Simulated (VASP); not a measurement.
# Nb₃Sn: electric field gradients, by functional and GGA

Nb₃Sn, Pm-3n (no. 223), 8 atoms in the cell.

| Functional | GGA | LASPH | Vzz of Nb (V/Å²) | Vzz of Sn (V/Å²) |
|---|---|---|---|---|
| LDA | CA | T | 58.51 | 0.00 |
| PBE | PE | T | 61.10 | 0.00 |
| PBEsol | PS | T | 60.39 | 0.00 |
| RPBE | RP | T | 63.10 | 0.00 |
| r2SCAN | default | T | 63.73 | 0.00 |
| SCAN | default | T | 49.72 | 0.00 |
| TPSS | default | T | 63.45 | 0.00 |
| PBE | PE | F | 60.63 | 0.00 |

## Input of the first row

INCAR:
```
ALGO     = Normal         # electronic algorithm
EDIFF    = 1E-7           # SCF threshold, eV
ENCUT    = 450            # plane-wave cutoff, eV
GGA      = CA             # functional
ISMEAR   = 1              # smearing method
KPAR     = 4            
LASPH    = T              # aspherical terms in the spheres
LCHARG   = F              # write CHGCAR
LEFG     = T            
LREAL    = F              # projectors in reciprocal space
LWAVE    = F              # write WAVECAR
NELM     = 120            # most SCF steps
PREC     = Accurate       # precision mode
QUAD_EFG = 0 -320       
SIGMA    = 0.1            # smearing width, eV
```

KPOINTS:
```
k-points
0
Gamma
  6 6 6
```

POSCAR:
```
Nb3Sn
1.0
    5.2821000000      0.0000000000      0.0000000000
    0.0000000000      5.2821000000      0.0000000000
    0.0000000000      0.0000000000      5.2821000000
Sn Nb
2 6
Direct
    0.5000000000      0.5000000000      0.5000000000
    0.0000000000      0.0000000000      0.0000000000
    0.0000000000      0.5000000000      0.2500000000
    0.0000000000      0.5000000000      0.7500000000
    0.5000000000      0.2500000000      0.0000000000
    0.7500000000      0.0000000000      0.5000000000
    0.5000000000      0.7500000000      0.0000000000
    0.2500000000      0.0000000000      0.5000000000
```

Commands:
```
cat potpaw_LDA.64/Sn_d/POTCAR potpaw_LDA.64/Nb_sv/POTCAR > POTCAR
mpirun -np 4 vasp_std > vasp.out
```

Changes of the last row against the first:
```
- GGA = CA
- LASPH = True
+ GGA = PE
+ LASPH = False
- cat potpaw_LDA.64/Sn_d/POTCAR potpaw_LDA.64/Nb_sv/POTCAR > POTCAR
+ cat potpaw_PBE.64/Sn_d/POTCAR potpaw_PBE.64/Nb_sv/POTCAR > POTCAR
```

VASP 6.6.1 took 30 s on 4 cores (AMD EPYC 9R45 (Zen 5)), a shared host.
